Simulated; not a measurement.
A relaxation of cell and atoms of GaN, 4H polytype with the program, at the level PBEsol. It starts from a supercell of the PBEsol minimum, slightly strained and with each coordinate displaced at random by about 0.06 Å.

```yaml
crystal:
  lattice:
    - [6.4437953665, 0.0049398782, -0.030745429]
    - [-1.6088098116, 2.7765648469, -0.0093539127]
    - [-0.0501523134, -0.0641927894, 10.2513762716]
  atoms:
    - { symbol: Ga, position: [-0.0014530284, 0.0299345456, -0.0005490038] }
    - { symbol: Ga, position: [0.1585130036, 0.6785765523, 0.2545415321] }
    - { symbol: Ga, position: [0.0049209897, 0.0095455917, 0.4994209262] }
    - { symbol: Ga, position: [0.3381942431, 0.3393644588, 0.7527369516] }
    - { symbol: "N", position: [-0.0072270491, 0.0028770916, 0.1857532149] }
    - { symbol: "N", position: [0.1560007323, 0.6655416147, 0.4471592864] }
    - { symbol: "N", position: [-0.001111298, 0.0214509947, 0.6876149725] }
    - { symbol: "N", position: [0.3164031727, 0.3092216099, 0.9359357386] }
    - { symbol: Ga, position: [0.5094840193, 0.0488839368, 0.0030770579] }
    - { symbol: Ga, position: [0.6660159137, 0.6663772874, 0.2510656246] }
    - { symbol: Ga, position: [0.5085597412, 0.011883229, 0.5054427199] }
    - { symbol: Ga, position: [0.8261635001, 0.2954807843, 0.7438422721] }
    - { symbol: "N", position: [0.5027365984, 0.0208184235, 0.1876928097] }
    - { symbol: "N", position: [0.6793543745, 0.6518799631, 0.4354658588] }
    - { symbol: "N", position: [0.4831771208, -0.0249162529, 0.6891504211] }
    - { symbol: "N", position: [0.8396288951, 0.3356466817, 0.9462724826] }
kpoints:
  mp_grid: { grid: [6, 6, 2] }
hamiltonian:
  xc: pbesol
scf:
  occupations: { method: fermi_dirac, width: 0.05 }
relax:
  f_tol: 0.01
  cell: {}
  max_steps: 120
```

The trajectory has 7 recorded frames, each with positions in Å and forces in eV/Å. The last, and any step after a large change of cell, is solved on a basis re-selected at its cell; pressure is positive in compression.

Step 1: energy 0.0 meV/atom from step 1, largest force component 2.031 eV/Å, pressure +0.60 GPa
```xyz
16
Lattice="6.4438 0.0049 -0.0307 -1.6088 2.7766 -0.0094 -0.0502 -0.0642 10.2514" Properties=species:S:1:pos:R:3:forces:R:3 pbc="T T T"
Ga   -0.0575    0.0831   -0.0059    1.2996   -1.2845    0.2286
Ga   -0.0830    1.8686    2.5982    0.5008   -0.0548   -0.5021
Ga   -0.0087   -0.0055    5.1195   -0.3957    0.0500    0.5172
Ga    1.5955    0.8956    7.7030   -1.0146   -0.9839   -0.0121
N    -0.0605   -0.0040    1.9044    0.3619    0.5109    1.0666
N    -0.0879    1.8200    4.5730    1.6248    0.5615   -1.1317
N    -0.0762    0.0154    7.0488    1.1833   -1.6661   -0.0194
N     1.4944    0.8001    9.5820    1.0362    1.4901    0.6966
Ga    3.2042    0.1380    0.0154   -0.2216   -1.2589   -0.7200
Ga    3.2070    1.8374    2.5471   -0.3221    0.6333   -0.5554
Ga    3.2326    0.0031    5.1657   -0.1336   -0.8487   -1.3817
Ga    4.8110    0.7768    7.5972   -1.0327    1.8073    1.5144
N     3.1966    0.0482    1.9085   -0.3903   -1.1140    0.8467
N     3.3070    1.7854    4.4371   -1.4562    0.3293    1.0866
N     3.1190   -0.1110    7.0501    0.9914    1.0610    0.1776
N     4.8229    0.8753    9.6716   -2.0311    0.7675   -1.8120
```

Step 2: energy -51.7 meV/atom from step 1, largest force component 1.044 eV/Å, pressure +0.14 GPa
```xyz
16
Lattice="6.3650 0.0006 0.0085 -1.5910 2.7556 -0.0021 0.0137 0.0002 10.4071" Properties=species:S:1:pos:R:3:forces:R:3 pbc="T T T"
Ga   -0.0327    0.0512    0.0029    0.5982   -0.9452    0.2063
Ga   -0.0502    1.8546    2.6163    0.3896   -0.0092   -0.1139
Ga    0.0065    0.0240    5.1959   -0.2991   -0.0189    0.2785
Ga    1.6036    0.9384    7.8495   -0.3209   -0.4492   -0.4202
N    -0.0312    0.0090    1.9391    0.0862    0.2450    0.4565
N    -0.0406    1.8451    4.5759    0.8417    0.3095   -0.2718
N    -0.0228    0.0387    7.1426    1.0238   -0.9726    0.1708
N     1.5796    0.8804    9.7536    0.2856    0.9964    0.6187
Ga    3.1629    0.0641    0.0554    0.0444   -0.8385   -0.6179
Ga    3.1760    1.8301    2.6371   -0.2035    0.4185   -0.3097
Ga    3.1778    0.0414    5.2553    0.0504   -0.6831   -0.6773
Ga    4.8183    0.8756    7.8061   -1.0445    0.9888    0.6051
N     3.1701    0.0326    1.9704   -0.1973   -0.6271    0.3881
N     3.2141    1.8308    4.5564   -0.6986    0.3596    0.5030
N     3.1672   -0.0172    7.1765    0.3371    0.4833    0.1793
N     4.7995    0.9015    9.8187   -0.8930    0.7425   -0.9955
```

Step 3: energy -72.8 meV/atom from step 1, largest force component 0.036 eV/Å, pressure -0.07 GPa
```xyz
16
Lattice="6.3645 -0.0001 -0.0007 -1.5912 2.7564 -0.0002 -0.0011 -0.0016 10.3757" Properties=species:S:1:pos:R:3:forces:R:3 pbc="T T T"
Ga   -0.0157    0.0107    0.0135    0.0065   -0.0011   -0.0122
Ga   -0.0168    1.8508    2.6101    0.0192   -0.0141   -0.0141
Ga   -0.0131    0.0103    5.2012   -0.0133   -0.0027   -0.0022
Ga    1.5772    0.9272    7.7969   -0.0158   -0.0015   -0.0160
N    -0.0164    0.0121    1.9629    0.0119    0.0167    0.0108
N    -0.0145    1.8474    4.5594    0.0170    0.0072   -0.0153
N    -0.0149    0.0091    7.1509   -0.0031   -0.0053    0.0120
N     1.5749    0.9265    9.7455   -0.0025    0.0186    0.0017
Ga    3.1667    0.0105    0.0110    0.0064   -0.0126    0.0074
Ga    3.1667    1.8489    2.6078   -0.0035    0.0028    0.0045
Ga    3.1699    0.0096    5.1990   -0.0090   -0.0056   -0.0080
Ga    4.7579    0.9273    7.7969    0.0045    0.0058   -0.0073
N     3.1672    0.0123    1.9609   -0.0180   -0.0203    0.0224
N     3.1698    1.8468    4.5573   -0.0122    0.0040   -0.0042
N     3.1669    0.0079    7.1481    0.0159    0.0061    0.0356
N     4.7572    0.9277    9.7466   -0.0038    0.0024   -0.0153
```

Step 4: energy -72.8 meV/atom from step 1, largest force component 0.001 eV/Å, pressure -0.01 GPa
```xyz
16
Lattice="6.3640 -0.0006 -0.0009 -1.5912 2.7559 -0.0003 -0.0014 -0.0018 10.3757" Properties=species:S:1:pos:R:3:forces:R:3 pbc="T T T"
Ga   -0.0143    0.0109    0.0124   -0.0001   -0.0001    0.0000
Ga   -0.0152    1.8477    2.6089    0.0001   -0.0004   -0.0003
Ga   -0.0151    0.0099    5.2002    0.0000    0.0001    0.0001
Ga    1.5757    0.9278    7.7966   -0.0003    0.0002   -0.0002
N    -0.0148    0.0105    1.9628    0.0001   -0.0003    0.0000
N    -0.0155    1.8470    4.5580   -0.0002   -0.0001    0.0000
N    -0.0154    0.0094    7.1506    0.0001    0.0001   -0.0003
N     1.5754    0.9275    9.7458    0.0007    0.0004    0.0001
Ga    3.1677    0.0106    0.0119    0.0006    0.0005    0.0001
Ga    3.1668    1.8473    2.6084    0.0003   -0.0001   -0.0001
Ga    3.1669    0.0096    5.1997   -0.0007   -0.0001    0.0002
Ga    4.7576    0.9276    7.7962   -0.0001    0.0000    0.0001
N     3.1671    0.0102    1.9623    0.0000   -0.0003    0.0002
N     3.1666    1.8466    4.5575   -0.0006    0.0002    0.0002
N     3.1666    0.0091    7.1502    0.0002    0.0002    0.0002
N     4.7574    0.9273    9.7454   -0.0002   -0.0003   -0.0003
```

Step 5: energy -72.6 meV/atom from step 1, largest force component 0.001 eV/Å, pressure -0.02 GPa
```xyz
16
Lattice="6.3640 -0.0006 -0.0009 -1.5912 2.7559 -0.0003 -0.0014 -0.0018 10.3757" Properties=species:S:1:pos:R:3:forces:R:3 pbc="T T T"
Ga   -0.0143    0.0109    0.0124    0.0001    0.0002   -0.0009
Ga   -0.0152    1.8477    2.6089    0.0003   -0.0002   -0.0013
Ga   -0.0151    0.0099    5.2002    0.0001    0.0002   -0.0009
Ga    1.5757    0.9278    7.7966   -0.0002    0.0003   -0.0012
N    -0.0148    0.0105    1.9628   -0.0001   -0.0006    0.0010
N    -0.0155    1.8470    4.5580   -0.0003   -0.0002    0.0010
N    -0.0154    0.0094    7.1506    0.0000    0.0000    0.0007
N     1.5754    0.9275    9.7458    0.0005    0.0001    0.0010
Ga    3.1677    0.0106    0.0119    0.0008    0.0009   -0.0008
Ga    3.1668    1.8473    2.6084    0.0006    0.0003   -0.0011
Ga    3.1669    0.0096    5.1997   -0.0006    0.0000   -0.0008
Ga    4.7576    0.9276    7.7962    0.0001    0.0002   -0.0009
N     3.1671    0.0102    1.9623   -0.0002   -0.0007    0.0012
N     3.1666    1.8466    4.5575   -0.0007    0.0000    0.0011
N     3.1666    0.0091    7.1502    0.0000    0.0001    0.0012
N     4.7574    0.9273    9.7454   -0.0004   -0.0006    0.0007
```

Step 6: energy -72.6 meV/atom from step 1, largest force component 0.000 eV/Å, pressure 0.00 GPa
```xyz
16
Lattice="6.3624 -0.0008 -0.0001 -1.5909 2.7556 0.0000 -0.0001 -0.0001 10.3785" Properties=species:S:1:pos:R:3:forces:R:3 pbc="T T T"
Ga   -0.0142    0.0109    0.0125    0.0000    0.0000    0.0001
Ga   -0.0149    1.8476    2.6100    0.0001    0.0001   -0.0001
Ga   -0.0147    0.0106    5.2018   -0.0001    0.0000    0.0001
Ga    1.5762    0.9291    7.7993    0.0000    0.0000    0.0000
N    -0.0145    0.0108    1.9632    0.0000   -0.0001    0.0000
N    -0.0151    1.8474    4.5594    0.0001    0.0001   -0.0001
N    -0.0145    0.0107    7.1524    0.0000    0.0000    0.0000
N     1.5764    0.9292    9.7487    0.0000    0.0000   -0.0001
Ga    3.1671    0.0106    0.0125    0.0000    0.0000    0.0001
Ga    3.1663    1.8472    2.6100    0.0000    0.0001    0.0000
Ga    3.1665    0.0102    5.2018   -0.0001    0.0000    0.0000
Ga    4.7575    0.9287    7.7992    0.0000    0.0000    0.0000
N     3.1667    0.0104    1.9631    0.0000   -0.0001    0.0000
N     3.1661    1.8470    4.5594    0.0000    0.0001   -0.0001
N     3.1668    0.0103    7.1524    0.0000    0.0000    0.0000
N     4.7577    0.9288    9.7486    0.0000   -0.0001   -0.0001
```

Step 7: energy -72.6 meV/atom from step 1, largest force component 0.000 eV/Å, pressure 0.00 GPa
```xyz
16
Lattice="6.3624 -0.0008 -0.0001 -1.5909 2.7556 0.0000 -0.0001 -0.0001 10.3785" Properties=species:S:1:pos:R:3:forces:R:3 pbc="T T T"
Ga   -0.0142    0.0109    0.0125    0.0000    0.0000    0.0001
Ga   -0.0149    1.8476    2.6100    0.0001    0.0001   -0.0001
Ga   -0.0147    0.0106    5.2018   -0.0001   -0.0001    0.0001
Ga    1.5762    0.9291    7.7993    0.0000    0.0000    0.0000
N    -0.0145    0.0108    1.9632    0.0000   -0.0001    0.0000
N    -0.0151    1.8474    4.5594    0.0001    0.0001   -0.0001
N    -0.0145    0.0107    7.1524    0.0000    0.0000    0.0000
N     1.5764    0.9292    9.7487    0.0000   -0.0001   -0.0001
Ga    3.1671    0.0106    0.0125    0.0000    0.0000    0.0001
Ga    3.1663    1.8472    2.6100    0.0000    0.0001    0.0000
Ga    3.1665    0.0102    5.2018   -0.0001   -0.0001    0.0001
Ga    4.7575    0.9287    7.7992    0.0000    0.0000    0.0000
N     3.1667    0.0104    1.9631    0.0000   -0.0001    0.0000
N     3.1661    1.8470    4.5594    0.0001    0.0001    0.0000
N     3.1668    0.0103    7.1524    0.0000    0.0000    0.0001
N     4.7577    0.9288    9.7486   -0.0001   -0.0001   -0.0001
```

The walk took 5 steps and changed the volume by -0.8 %. The last SCF, on a fresh basis, lies 72.6 meV an atom below the first. Final cell: it is hexagonal, P6_3mc (No. 186); a = 3.182 Å, c = 10.379 Å in the conventional setting, 11.37 Å³ an atom. Around Ga lie 4 N at 1.95 Å; around N lie 4 Ga at 1.95 Å.

Wall time 37 s on 1 × NVIDIA H100 80GB HBM3 with 2 threads of AMD EPYC 7R13 Processor (Zen 3) (shared host), load about 2.3 per core; peak host memory 1.3 GiB.

These are computed values for a spin-unpolarised cell that may be hypothetical; none is a measurement.
